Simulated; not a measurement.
A plane-wave run on NaFeSe2

Input file of the program:

```yaml
crystal:
  lattice:
    - [3.502791, 5.603377, 0.0]
    - [3.502791, -5.603377, 0.0]
    - [2.105503, 0.0, -4.912504]
  atoms:
    - { symbol: Fe, position: [0.002, 0.998, 0.75] }
    - { symbol: Fe, position: [0.998, 0.002, 0.25] }
    - { symbol: Na, position: [0.359, 0.641, 0.75] }
    - { symbol: Na, position: [0.641, 0.359, 0.25] }
    - { symbol: Se, position: [0.295, 0.077, 0.877] }
    - { symbol: Se, position: [0.923, 0.705, 0.623] }
    - { symbol: Se, position: [0.705, 0.923, 0.123] }
    - { symbol: Se, position: [0.077, 0.295, 0.377] }
  symmetry: { tolerance: 0.0003 }
kpoints:
  mp_grid: { grid: [5, 5, 6], shift: [0, 0, 0] }
  band_path:
    path:
      - [0.0, 0.0, 0.0]
      - [0.5, -0.5, 0.0]
      - [0.5, -0.5, -0.5]
      - [0.0, 0.0, -0.5]
      - [0.0, 0.0, 0.0]
      - [0.0, -0.5, -0.5]
      - [0.0, 0.0, 0.0]
      - [0.0, -0.5, 0.0]
    npoints: 8
magnetization:
  spin_polarized: false
scf:
  occupations: { method: fermi_dirac }
  lower_state_search: "off"
  max_iter: 200
hamiltonian:
  pseudopotentials: { kind: paw }
  xc: pbe
basis:
  ecutwfc: 420
  fft_grid_basis: typed
output:
  forces: true
  stress: true
  eigenvalues: true
  bader: true
  populations: true
  elf: true
  write_potential: true
  volumetric_format: npy
  dos:
    e_range: [-12, 8]
    de: 0.05
    projected: { site_lists: { Fe: [Fe], Na: [Na], Se: [Se] } }
checkpoint:
  read: saved_state
```

The saved state is an earlier solution for the same cell, perhaps on another mesh. 

Parts of the output:

```
Pseudopotentials: kind: paw
Pseudopotential: Fe, paw, valence charge 16, recommended cutoff 420 eV (normal), Fe.paw
Pseudopotential: Na, paw, valence charge 9, recommended cutoff 420 eV (normal), Na.paw
Pseudopotential: Se, paw, valence charge 16, recommended cutoff 420 eV (normal), Se.paw
Functional definition: PBE
  exchange = pbe_x(kappa = kappa, mu = beta*pi^2/3)
  correlation = pbe_c(beta = beta)
Crystal: 8 atoms, lattice volume = 192.840 Å³
Basis set: ecut = 420 eV, 3759 PW (Γ), exchange–correlation on 90×90×72 points (8 copies of the dense FFT grid, shifted against one another)
Bands: 69, of which v1, the nominal top of the filled ones, is band 57 counted from 1 (56 counted from 0)
Symmetry: 4 space group operations
Space group: C2/c (ITA 15), of the structure as read, at distance tolerance 1.7e-3 Å
k-points: 48 of 150
Initial density: read from a saved state, or passed on in memory by an earlier SCF of this step, an earlier step, the calling program or the single point that the run made first
Functional: x = pbe(κ = 0.804, μ = 0.2195), c = pbe(β = 0.0667)
SCF iter   1: F=—  Δρ=1.59e-3  dr2=2.85e-3
SCF iter   2: F=—  Δρ=6.13e-4  dr2=7.13e-4
SCF iter   3: F=—  Δρ=1.76e-4  dr2=8.41e-5
SCF iter   4: F=—  Δρ=8.89e-5  dr2=1.67e-5
SCF iter   5: F=—  Δρ=2.17e-5  dr2=1.25e-6
SCF iter   6: F=—  Δρ=1.85e-5  dr2=5.40e-7
SCF iter   7: F=-33812.8538 eV  Δρ=6.32e-6  dr2=6.54e-8
Free energy (F): -33812.8538 eV
Harris-Foulkes:  -33812.8538 eV  (|F-HF|=2.05e-8)
Internal energy: -33812.6239 eV  (E = F + TS)
E sigma→0 (E₀):  -33812.7388 eV
Entropy (-TS):   -0.2299 eV (-28.738 meV/atom)
Fermi energy:    7.0725 eV
--- Stress (GPa, compression-positive) ---
       11.6690       0.0000      -4.0338
        0.0000       6.8345       0.0000
       -4.0338       0.0000       0.4478
  P = ⅓ Tr σ = 6.3171 GPa (63.171 kbar)
--- Löwdin populations: 8 sites ---
  site symbol       q [e]
     0     Fe     15.6764
     1     Fe     15.6764
     2     Na      8.3186
     3     Na      8.3186
     4     Se     16.3578
     5     Se     16.3578
     6     Se     16.3578
     7     Se     16.3578
  spilling = 0.0051 (of n_electrons = 114.0000)
--- Bader charges: 8 sites ---
  site symbol  charge [e]  shift [e]
     0     Fe      0.4322     0.0046
     1     Fe      0.4322     0.0046
     2     Na      0.8699     0.0000
     3     Na      0.8699     0.0000
     4     Se     -0.6510     0.0023
     5     Se     -0.6510     0.0023
     6     Se     -0.6510     0.0023
     7     Se     -0.6510     0.0023
```

Origin: a known structure type with other elements, at an estimated volume, so it need not be a known compound. Caveats: no spin polarisation, so a magnetic state may lie lower; atoms or cell far from equilibrium.

Timing: the run behind this (8 atoms in its input) needed 3.1 min of wall time on one thread (processor not recorded). The program was a development build.
